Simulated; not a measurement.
Steps from a short run of molecular dynamics on a 2×2×1 supercell (16 atoms) of GaAs (NiAs type), relaxed with r2SCAN; forces from PBE in a plane-wave code, 3×3×3 mesh, Fermi-Dirac smearing of 0.052 eV, Langevin thermostat and barostat (NPT), set at 600 K. Spin polarisation is off, nuclei are classical, and the run is far too short for thermal averages. The structure comes from a prototype and may be hypothetical.

Question: At 8 fs the positions in Å are
```
cell (Å): 7.469 0.000 0.000; -3.734 6.468 0.000; 0.000 0.000 6.336
Ga   0.004   0.006  -0.042
Ga   0.024   0.018   3.168
As  -0.034   2.129   1.601
As   1.897   1.089   4.756
Ga  -1.874   3.230  -0.004
Ga  -1.880   3.249   3.164
As  -1.885   5.397   1.597
As   0.006   4.329   4.759
Ga   3.765  -0.011  -0.032
Ga   3.745   0.014   3.149
As   3.719   2.146   1.605
As   5.570   1.045   4.718
Ga   1.886   3.218   0.022
Ga   1.884   3.222   3.187
As   1.874   5.389   1.625
As   3.740   4.326   4.735
```
What are the forces, and how far does the free energy (smearing included) lie above that of step 0, with the atoms on their sites?

Answer: 1.7 meV an atom; forces in eV/Å:
```
cell (Å), as above: 7.469 0.000 0.000; -3.734 6.468 0.000; 0.000 0.000 6.336
Ga  -0.040  -0.002   0.122
Ga  -0.021  -0.035  -0.006
As   0.090   0.135  -0.063
As  -0.101  -0.012   0.018
Ga   0.002  -0.021  -0.041
Ga   0.063  -0.010   0.023
As   0.118   0.021  -0.112
As  -0.024  -0.201  -0.006
Ga  -0.065  -0.014   0.224
Ga  -0.112  -0.142  -0.053
As   0.086   0.039  -0.138
As   0.188   0.231   0.115
Ga  -0.091   0.093   0.005
Ga  -0.124   0.058  -0.033
As   0.038  -0.073  -0.189
As  -0.008  -0.065   0.134
```

Question: At 12 fs the positions in Å are
```
cell (Å): 7.473 0.000 0.000; -3.737 6.472 0.000; 0.000 0.000 6.340
Ga   0.002   0.013  -0.061
Ga   0.038   0.020   3.170
As  -0.052   2.121   1.612
As   1.916   1.089   4.762
Ga  -1.874   3.231  -0.008
Ga  -1.888   3.257   3.161
As  -1.893   5.404   1.602
As   0.010   4.338   4.765
Ga   3.784  -0.016  -0.049
Ga   3.749   0.015   3.139
As   3.716   2.139   1.614
As   5.564   1.033   4.702
Ga   1.897   3.207   0.036
Ga   1.890   3.224   3.193
As   1.878   5.394   1.645
As   3.744   4.335   4.730
```
What are the forces, and how far does the free energy (smearing included) lie above that of step 0, with the atoms on their sites?

Answer: 3.5 meV an atom; forces in eV/Å:
```
cell (Å), as above: 7.473 0.000 0.000; -3.737 6.472 0.000; 0.000 0.000 6.340
Ga  -0.039  -0.009   0.174
Ga  -0.027  -0.036  -0.006
As   0.147   0.174  -0.096
As  -0.169   0.012   0.009
Ga  -0.016  -0.026  -0.059
Ga   0.077  -0.004   0.039
As   0.153   0.017  -0.165
As  -0.033  -0.290  -0.006
Ga  -0.079  -0.019   0.320
Ga  -0.155  -0.198  -0.064
As   0.128   0.075  -0.194
As   0.257   0.324   0.167
Ga  -0.132   0.143  -0.015
Ga  -0.163   0.051  -0.017
As   0.057  -0.108  -0.291
As  -0.007  -0.106   0.204
```

Question: At 16 fs the positions in Å are
```
cell (Å): 7.480 0.000 0.000; -3.740 6.478 0.000; 0.000 0.000 6.346
Ga   0.001   0.026  -0.077
Ga   0.050   0.021   3.172
As  -0.071   2.115   1.629
As   1.929   1.089   4.771
Ga  -1.877   3.232  -0.010
Ga  -1.899   3.267   3.158
As  -1.900   5.408   1.609
As   0.014   4.346   4.769
Ga   3.803  -0.022  -0.067
Ga   3.756   0.012   3.130
As   3.714   2.128   1.626
As   5.567   1.019   4.688
Ga   1.910   3.199   0.052
Ga   1.898   3.228   3.198
As   1.887   5.402   1.666
As   3.753   4.343   4.730
```
What are the forces, and how far does the free energy (smearing included) lie above that of step 0, with the atoms on their sites?

Answer: 5.8 meV an atom; forces in eV/Å:
```
cell (Å), as above: 7.480 0.000 0.000; -3.740 6.478 0.000; 0.000 0.000 6.346
Ga  -0.029  -0.031   0.222
Ga  -0.020  -0.041   0.001
As   0.205   0.222  -0.139
As  -0.202   0.043  -0.003
Ga  -0.020  -0.034  -0.077
Ga   0.093  -0.016   0.062
As   0.186   0.034  -0.225
As  -0.032  -0.374   0.006
Ga  -0.091  -0.018   0.408
Ga  -0.206  -0.243  -0.070
As   0.157   0.105  -0.243
As   0.294   0.419   0.217
Ga  -0.176   0.186  -0.041
Ga  -0.191   0.041   0.013
As   0.060  -0.155  -0.397
As  -0.029  -0.139   0.264
```

Question: At 28 fs the positions in Å are
```
cell (Å): 7.509 0.000 0.000; -3.754 6.503 0.000; 0.000 0.000 6.370
Ga   0.015   0.066  -0.122
Ga   0.083   0.020   3.172
As  -0.125   2.105   1.679
As   1.964   1.088   4.810
Ga  -1.896   3.236  -0.008
Ga  -1.931   3.314   3.153
As  -1.932   5.451   1.635
As   0.037   4.363   4.793
Ga   3.877  -0.027  -0.104
Ga   3.770  -0.012   3.108
As   3.729   2.078   1.674
As   5.597   0.989   4.668
Ga   1.948   3.178   0.096
Ga   1.915   3.258   3.225
As   1.928   5.414   1.719
As   3.782   4.396   4.735
```
What are the forces, and how far does the free energy (smearing included) lie above that of step 0, with the atoms on their sites?

Answer: 14.2 meV an atom; forces in eV/Å:
```
cell (Å), as above: 7.509 0.000 0.000; -3.754 6.503 0.000; 0.000 0.000 6.370
Ga  -0.044  -0.042   0.356
Ga  -0.052   0.040   0.061
As   0.346   0.359  -0.228
As  -0.189   0.162  -0.067
Ga  -0.012  -0.007  -0.141
Ga   0.126  -0.066   0.127
As   0.331  -0.063  -0.430
As  -0.131  -0.463   0.066
Ga  -0.139  -0.053   0.520
Ga  -0.212  -0.392   0.058
As   0.142   0.355  -0.370
As   0.294   0.605   0.242
Ga  -0.221   0.251  -0.069
Ga  -0.194  -0.080   0.066
As   0.006  -0.234  -0.624
As  -0.051  -0.373   0.433
```

Question: At 32 fs the positions in Å are
```
cell (Å): 7.521 0.000 0.000; -3.760 6.513 0.000; 0.000 0.000 6.380
Ga   0.019   0.080  -0.131
Ga   0.093   0.020   3.164
As  -0.147   2.104   1.697
As   1.977   1.092   4.829
Ga  -1.901   3.232  -0.005
Ga  -1.938   3.331   3.159
As  -1.941   5.471   1.641
As   0.046   4.366   4.802
Ga   3.901  -0.025  -0.110
Ga   3.770  -0.023   3.103
As   3.738   2.061   1.687
As   5.610   0.981   4.667
Ga   1.954   3.175   0.114
Ga   1.917   3.271   3.236
As   1.943   5.416   1.732
As   3.791   4.416   4.738
```
What are the forces, and how far does the free energy (smearing included) lie above that of step 0, with the atoms on their sites?

Answer: 16.9 meV an atom; forces in eV/Å:
```
cell (Å), as above: 7.521 0.000 0.000; -3.760 6.513 0.000; 0.000 0.000 6.380
Ga  -0.042  -0.049   0.356
Ga  -0.075   0.059   0.143
As   0.400   0.408  -0.255
As  -0.197   0.181  -0.103
Ga  -0.024   0.021  -0.166
Ga   0.109  -0.068   0.127
As   0.379  -0.135  -0.493
As  -0.179  -0.443   0.104
Ga  -0.153  -0.076   0.520
Ga  -0.172  -0.428   0.113
As   0.122   0.456  -0.378
As   0.288   0.622   0.223
Ga  -0.213   0.259  -0.067
Ga  -0.162  -0.138   0.075
As  -0.039  -0.241  -0.668
As  -0.040  -0.428   0.470
```

Question: At 40 fs the positions in Å are
```
cell (Å): 7.548 0.000 0.000; -3.774 6.537 0.000; 0.000 0.000 6.404
Ga   0.025   0.106  -0.138
Ga   0.116   0.015   3.155
As  -0.180   2.105   1.729
As   1.989   1.104   4.866
Ga  -1.911   3.224  -0.005
Ga  -1.943   3.357   3.177
As  -1.947   5.505   1.651
As   0.060   4.360   4.823
Ga   3.947  -0.017  -0.127
Ga   3.762  -0.042   3.094
As   3.766   2.035   1.702
As   5.637   0.965   4.671
Ga   1.965   3.174   0.143
Ga   1.921   3.298   3.256
As   1.972   5.420   1.762
As   3.808   4.455   4.759
```
What are the forces, and how far does the free energy (smearing included) lie above that of step 0, with the atoms on their sites?

Answer: 21.3 meV an atom; forces in eV/Å:
```
cell (Å), as above: 7.548 0.000 0.000; -3.774 6.537 0.000; 0.000 0.000 6.404
Ga  -0.048  -0.063   0.335
Ga  -0.127   0.093   0.270
As   0.481   0.442  -0.302
As  -0.161   0.200  -0.167
Ga  -0.036   0.062  -0.201
Ga   0.033  -0.052   0.130
As   0.407  -0.256  -0.583
As  -0.242  -0.323   0.192
Ga  -0.203  -0.154   0.495
Ga  -0.048  -0.475   0.229
As   0.084   0.620  -0.363
As   0.280   0.620   0.161
Ga  -0.195   0.264  -0.060
Ga  -0.083  -0.248   0.112
As  -0.139  -0.214  -0.730
As  -0.002  -0.516   0.483
```

Run time: the PBE dynamics run behind this (16 atoms in its input) was stopped at its time limit after 7.6 min of wall time on 4 threads of Arm Neoverse V2, with a peak memory of 1.7 GiB. The command was `dft run input.yaml --threads 4 --pin off --max-ram 3686MiB --backend cpu --events-out ev --progress --plain --runs-dir out`. The host was shared, and the program was a development build.
